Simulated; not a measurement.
## What a trial cell of TlMo₂ relaxes into

Method: DFT PBE, scalar-relativistic, plane waves, PAW. Cutoff 420 eV, Γ-centred k mesh, Gaussian smearing, no spin polarisation in the final step.

TlMo₂ was placed on the beta-cristobalite structure type (Fd-3m, No. 227), with Tl in place of Si, Mo in place of O, at a guessed volume.

```
CELL_PARAMETERS angstrom
0.00000 4.28854 4.28854
4.28854 0.00000 4.28854
4.28854 4.28854 0.00000
ATOMIC_POSITIONS crystal
Tl 0.50000 0.50000 0.50000
Tl 0.75000 0.75000 0.75000
Mo 0.62500 0.62500 0.62500
Mo 0.12500 0.62500 0.62500
Mo 0.62500 0.62500 0.12500
Mo 0.62500 0.12500 0.62500
```

Cell and atoms relax at zero pressure; the relaxation can't lower the symmetry of the start. After a coarse first stage the cell is made exact in the group found at 0.06 Å.

Energies over the elements count from the elements' standard structures at the same level, with no empirical corrections.

**Question.** What does it relax into?

**Answer.** It keeps Fd-3m (No. 227). The result has the beta-cristobalite structure. Conventional cell: a = 12.092 Å. Tl has 4 Mo at 2.62 Å; Mo is coordinated by 2 Tl at 2.62 Å.

Space group Fd-3m:1 (No. 227). a = 12.092 Å, b = 12.092 Å, c = 12.092 Å, α = 90.00°, β = 90.00°, γ = 90.00°
```csv
atom,site,symmetry,x,y,z
Tl,8a,-43m,0.5000,0.0000,0.5000
Mo,16c,.-3m,0.1250,0.1250,0.1250
```

**Question.** What are its volume, energy, density and gap?

**Answer.** The volume per atom is 73.67 Å³. The density is 2.98 g/cm³ and the energy over the elements is 4.89 eV/atom. The gap on the 6×6×6 mesh is 0 eV (a metal).

The final run used a 6×6×6 mesh on its 6-atom cell and 0.10 eV smearing. The k mesh leaves about 4 meV/atom of noise in metals. Spin–orbit coupling is left out. A structure relaxed within its symmetry needn't be a true minimum. The steps took of the order of 70 core-seconds in all.

Cost: 3 runs of about 1.1 core-minutes in all, on Intel Xeon 6975P-C (Granite Rapids) (shared hosts).